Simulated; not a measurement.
# Relaxing an invented TeAs₃F structure

These are results of DFT PBE, scalar-relativistic, plane waves, PAW, not measurements. Cutoff 420 eV, Gaussian smearing, Γ-centred meshes. Cell and atoms relax first on a coarse mesh and then on a finer one. In between, the cell is made exact in the group found at 0.06 Å. In metals the finer mesh still leaves noise of several meV/atom or more. The steps can't lower the symmetry of their start. No spin polarisation.

The guess for TeAs₃F was made by a generator: random cell by space group and Wyckoff sites (P-6m2, No. 187). Its size is a rough estimate.

```
Te As F
1.0
     4.01037    0.00000    0.00000
    -2.00519    3.47309    0.00000
     0.00000    0.00000    8.07042
Te As F
1 3 1
Cartesian
  0.0000 0.0000 0.0000
  0.0000 0.0000 5.5250
  0.0000 0.0000 2.5454
  2.0052 1.1577 4.0352
  0.0000 2.3154 4.0352
```

The zero of energy is the elements' standard structures at the same level (F₂ as a molecule); no fitted shifts are applied.

Question: Which structure results?

Answer: The symmetry stays P-6m2 (No. 187). The volume per atom grows by 13.8 %, from 22.5 to 25.6 Å³. The shortest distance goes from 2.32 Å (As–F) to 2.48 Å (As–F). Conventional cell: a = 4.304 Å, c = 7.973 Å. Te is surrounded by 2 As at 2.64 Å; As on a site of symmetry 3m is surrounded by 1 Te at 2.64 Å, 4 As at 2.70–2.83 Å and 3 F at 2.83 Å; As on a site of symmetry -6m2 is surrounded by 3 F at 2.48 Å and 6 As at 2.83 Å; F has 3 As at 2.48 Å and 6 As at 2.83 Å (long against covalent radii, as for large ions).

```yaml
crystal:
  lattice:
    - [4.30358, 0.00000, 0.00000]
    - [-2.15179, 3.72701, 0.00000]
    - [0.00000, 0.00000, 7.97303]
  atoms:
    - { symbol: Te, position: [0.00000, 0.00000, 0.00000] }
    - { symbol: As, position: [0.00000, 0.00000, 0.66921] }
    - { symbol: As, position: [0.00000, 0.00000, 0.33079] }
    - { symbol: As, position: [0.66667, 0.33333, 0.50000] }
    - { symbol: F, position: [0.33333, 0.66667, 0.50000] }
```

Question: Give its energy and gap.

Answer:

* Energy over the elements: +0.03 eV/atom
* Gap on the 12×12×6 mesh of the 5-atom cell: 0 eV (a metal)

It can't be a ground state, since the elements alone are lower.

The last run used Gaussian smearing of 0.10 eV. For metals, differences of a few meV/atom aren't resolved. These runs have no spin–orbit coupling, which can matter for Te. The reference forms of As and Te are held partly by dispersion forces, which this level lacks. A structure relaxed within its symmetry needn't be a true minimum. Another cell of TeAs3F relaxed alike, in P4mm, lies 105 meV/atom lower, so this cell isn't the stable form at this level.

Wall time of the runs with 5 atoms in the input, where recorded: PBE single point, 9.9 s; PBE cell relaxation (3 runs), 2 to 9.1 min each. They ran on one thread of Arm Neoverse N1. Launch command: `dft run input.yaml --threads 1 --pin off --max-ram 2560MiB --backend cpu --events-out ev --progress --plain --runs-dir out`. Each time covers all that its run computed. The hosts were shared with other jobs. The program was a development build.
